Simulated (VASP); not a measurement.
# Ag (an interface model) in VASP: further runs, part 2 of 2

VASP 6.6.1. The steps go on from the part before.

**3. Single point, LDA**

INCAR

```
PREC     = Accurate       # precision mode
ENCUT    = 520            # plane-wave cutoff, eV
EDIFF    = 1E-6           # SCF threshold, eV
ISMEAR   = 1              # smearing method
SIGMA    = 0.1            # smearing width, eV
LREAL    = False          # projectors in reciprocal space
LASPH    = True           # aspherical terms in the spheres
NELM     = 80             # most SCF steps
ALGO     = Normal         # electronic algorithm
ISIF     = 2              # what is computed and relaxed
LWAVE    = False          # write WAVECAR
LCHARG   = True           # write CHGCAR
LVHAR    = True         
KPAR     = 4
```

KPOINTS

```
Automatic mesh
0
Gamma
  19 19 3
```

POSCAR

```
Ag                                      
1.0
    2.8309868200      0.0000000000      0.0000000000
   -1.4154934600      2.4517065400      0.0000000000
    0.0000000000      0.0000000000     27.7690405910
  Ag            
    12
Direct
     0.0000000000000000    1.0000000000000000    0.0000000000000000
     0.3333330000000032    0.6666669999999968    0.0833932140282360
     0.6666669999999968    0.3333330000000032    0.1666698592807453
     1.0000000000000000    1.0000000000000000    0.2500000100000008
     0.3333330000000032    0.6666669999999968    0.3333301607192493
     0.6666669999999968    0.3333330000000032    0.4166068059717656
     1.0000000000000000    1.0000000000000000    0.5000000499999970
     0.6666669999999968    0.3333330000000032    0.5833932640282331
     0.3333330000000032    0.6666669999999968    0.6666699192807503
     1.0000000000000000    1.0000000000000000    0.7500000599999979
     0.6666669999999968    0.3333330000000032    0.8333302107192534
     0.3333330000000032    0.6666669999999968    0.9166068559717697
```

Potentials or basis: VASP PAW LDA potentials, release 64 (Ag).

The run is started by

```
$ cat potpaw_LDA.64/Ag/POTCAR > POTCAR
$ mpirun -np 4 vasp_std > vasp.out
```

OUTCAR:

```text
PREC = Accurate
   ENCUT = 520
   EDIFF = 1E-6
   ISMEAR = 1
   LREAL = False
   LASPH = True
   NELM = 80
   ISIF = 2

 ion  position               nearest neighbor table
   1  0.000  0.000  0.000-  12 2.83  12 2.83  12 2.83   2 2.83   2 2.83   2 2.83
   2  0.333  0.667  0.083-   3 2.83   3 2.83   3 2.83   1 2.83   1 2.83   1 2.83
   3  0.667  0.333  0.167-   2 2.83   2 2.83   2 2.83   4 2.83   4 2.83   4 2.83
   4  0.000  0.000  0.250-   5 2.83   3 2.83   5 2.83   3 2.83   5 2.83   3 2.83
   5  0.333  0.667  0.333-   6 2.83   6 2.83   6 2.83   4 2.83   4 2.83   4 2.83
   6  0.667  0.333  0.417-   5 2.83   5 2.83   5 2.83   7 2.83   7 2.83   7 2.83
   7  0.000  0.000  0.500-   8 2.83   6 2.83   8 2.83   8 2.83   6 2.83   6 2.83
   8  0.667  0.333  0.583-   9 2.83   9 2.83   9 2.83   7 2.83   7 2.83   7 2.83
   9  0.333  0.667  0.667-   8 2.83   8 2.83   8 2.83  10 2.83  10 2.83  10 2.83
  10  0.000  0.000  0.750-   9 2.83  11 2.83   9 2.83   9 2.83  11 2.83  11 2.83
  11  0.667  0.333  0.833-  12 2.83  12 2.83  12 2.83  10 2.83  10 2.83  10 2.83
  12  0.333  0.667  0.917-  11 2.83  11 2.83  11 2.83   1 2.83   1 2.83   1 2.83

  LATTYP: Found a hexagonal cell.
 ALAT       =     2.8309868200
 C/A-ratio  =     9.8089614529

  Lattice vectors:

 A1 = (   2.8309868200,   0.0000000000,   0.0000000000)
 A2 = (  -1.4154934600,   2.4517065400,   0.0000000000)
 A3 = (   0.0000000000,   0.0000000000,  27.7690405910)

Analysis of symmetry for initial positions (statically):
=====================================================================
 Subroutine PRICEL returns:
 Original cell was already a primitive cell.

 Routine SETGRP: Setting up the symmetry group for a
 hexagonal supercell.

 Subroutine GETGRP returns: Found 24 space group operations
 (whereof 12 operations were pure point group operations)
 out of a pool of 24 trial point group operations.

The static configuration has the point symmetry D_3h.
 The point group associated with its full space group is D_6h.

Analysis of symmetry for dynamics (positions and initial velocities):
=====================================================================
 Subroutine PRICEL returns:
[... 168 lines left out ...]

 number of electron     131.9999995 magnetization

 Free energy of the ion-electron system (eV)
  ---------------------------------------------------
  ext. energy  EPLUGINS =         0.00000000
  ---------------------------------------------------
  free energy    TOTEN  =       -45.35590056 eV

  energy without entropy =      -45.35220294  energy(sigma->0) =      -45.35466802

 E-fermi :   9.0840     XC(G=0): -12.9386

 val. band max:        9.0820677850   @ k =   0.3684   0.1579   0.0000
 cond. band min:       9.0870458450   @ k =   0.3158   0.1579   0.3333
 fundamental gap:      0.0049780600
 Fermi energy:         9.0839727136

 k-point     1 :       0.0000    0.0000    0.0000
  band No.  band energies     occupation
      1       0.7374      2.00000
      2       0.9604      2.00000
      3       0.9660      2.00000
      4       1.5685      2.00000
      5       1.5743      2.00000
      6       2.1992      2.00000
[... 1933 lines left out ...]
     77      15.7828      0.00000
     78      15.9416      0.00000

 [... further k-points ...]

 [bands above 78 left out]

------------------------ aborting loop because EDIFF is reached ----------------------------------------

  FORCE on cell =-STRESS in cart. coord.  units (eV):
  Direction    XX          YY          ZZ          XY          YZ          ZX
  --------------------------------------------------------------------------------------
  -------------------------------------------------------------------------------------
  Total       -0.5783047     -0.5783047     -0.0018263      0.0000000      0.0000000      0.0000000
  in kB       -4.8072871     -4.8072873     -0.0151818      0.0000001      0.0000000      0.0000000
  external PRESSURE =      -3.2099187 kB  Pullay stress =       0.0000000 kB

 VOLUME and BASIS-vectors are now :
 -----------------------------------------------------------------------------
  energy-cutoff  :      520.00
  volume of cell :      192.74
      direct lattice vectors                 reciprocal lattice vectors
     2.830986820  0.000000000  0.000000000     0.353233718  0.203939586  0.000000000
    -1.415493460  2.451706540  0.000000000     0.000000000  0.407879158  0.000000000
     0.000000000  0.000000000 27.769040591     0.000000000  0.000000000  0.036011327

 POSITION                                       TOTAL-FORCE (eV/Angst)
 -----------------------------------------------------------------------------------
      0.00000      0.00000      0.00000         0.000000      0.000000      0.000000
     -0.00000      1.63447      2.31575        -0.000000      0.000000      0.008520
      1.41549      0.81723      4.62826         0.000000     -0.000000      0.004227
      0.00000      0.00000      6.94226         0.000000      0.000000     -0.000000
     -0.00000      1.63447      9.25626        -0.000000      0.000000     -0.004227
      1.41549      0.81723     11.56877         0.000000     -0.000000     -0.008520
      0.00000      0.00000     13.88452        -0.000000      0.000000      0.000000
      1.41549      0.81723     16.20027         0.000000     -0.000000      0.008520
     -0.00000      1.63447     18.51278        -0.000000      0.000000      0.004227
      0.00000      0.00000     20.82678         0.000000      0.000000     -0.000000
      1.41549      0.81723     23.14078         0.000000     -0.000000     -0.004227
     -0.00000      1.63447     25.45329        -0.000000      0.000000     -0.008520
 -----------------------------------------------------------------------------------
    total drift:                               -0.000000      0.000000     -0.002947

  FREE ENERGIE OF THE ION-ELECTRON SYSTEM (eV)
  ---------------------------------------------------
  free  energy   TOTEN  =       -45.3559005617 eV

  energy  without entropy=      -45.3522029424  energy(sigma->0) =      -45.35466802
```

OSZICAR:

```text
N       E                     dE             d eps       ncg     rms          rms(c)
DAV:   1     0.997749448642E+03    0.99775E+03   -0.68308E+04 12664   0.169E+03
DAV:   2    -0.166208687825E+02   -0.10144E+04   -0.96626E+03 12824   0.398E+02
DAV:   3    -0.490792618039E+02   -0.32458E+02   -0.31951E+02 13890   0.781E+01
DAV:   4    -0.493531004213E+02   -0.27384E+00   -0.27345E+00 13598   0.673E+00
DAV:   5    -0.493551800211E+02   -0.20796E-02   -0.20795E-02 13567   0.609E-01    0.223E+01
DAV:   6    -0.455700040607E+02    0.37852E+01   -0.12906E+01 13501   0.181E+01    0.136E+01
DAV:   7    -0.453985964393E+02    0.17141E+00   -0.22836E-01 13417   0.191E+00    0.626E+00
DAV:   8    -0.453560597975E+02    0.42537E-01   -0.19268E-02 13685   0.111E+00    0.343E-01
DAV:   9    -0.453558201667E+02    0.23963E-03   -0.34752E-03 13497   0.700E-01    0.117E-01
DAV:  10    -0.453558922629E+02   -0.72096E-04   -0.17859E-04 13453   0.770E-02    0.331E-02
DAV:  11    -0.453559014541E+02   -0.91913E-05   -0.19017E-05 13592   0.223E-02    0.217E-02
DAV:  12    -0.453559005617E+02    0.89242E-06   -0.51819E-06 12811   0.129E-02
   1 F= -.45355901E+02 E0= -.45354668E+02  d E =-.369762E-02
```

Run time: 2.8 min. Hardware: 4 MPI ranks of Intel Xeon 6975P-C (Granite Rapids), shared host; peak memory 0.8 GiB.

Results:

- Free energy: -45.3559 eV
- Pressure: -0.3 GPa
- Largest force: 0.009 eV/Å
- Band gap on the k mesh: none (metal or under the smearing width)

Forces in eV/Å, atoms in the order of the input:
```
Ag   0.000  0.000  0.000
Ag   0.000  0.000  0.009
Ag   0.000  0.000  0.004
Ag   0.000  0.000  0.000
Ag   0.000  0.000 -0.004
Ag   0.000  0.000 -0.009
Ag   0.000  0.000  0.000
Ag   0.000  0.000  0.009
Ag   0.000  0.000  0.004
Ag   0.000  0.000  0.000
Ag   0.000  0.000 -0.004
Ag   0.000  0.000 -0.009
```
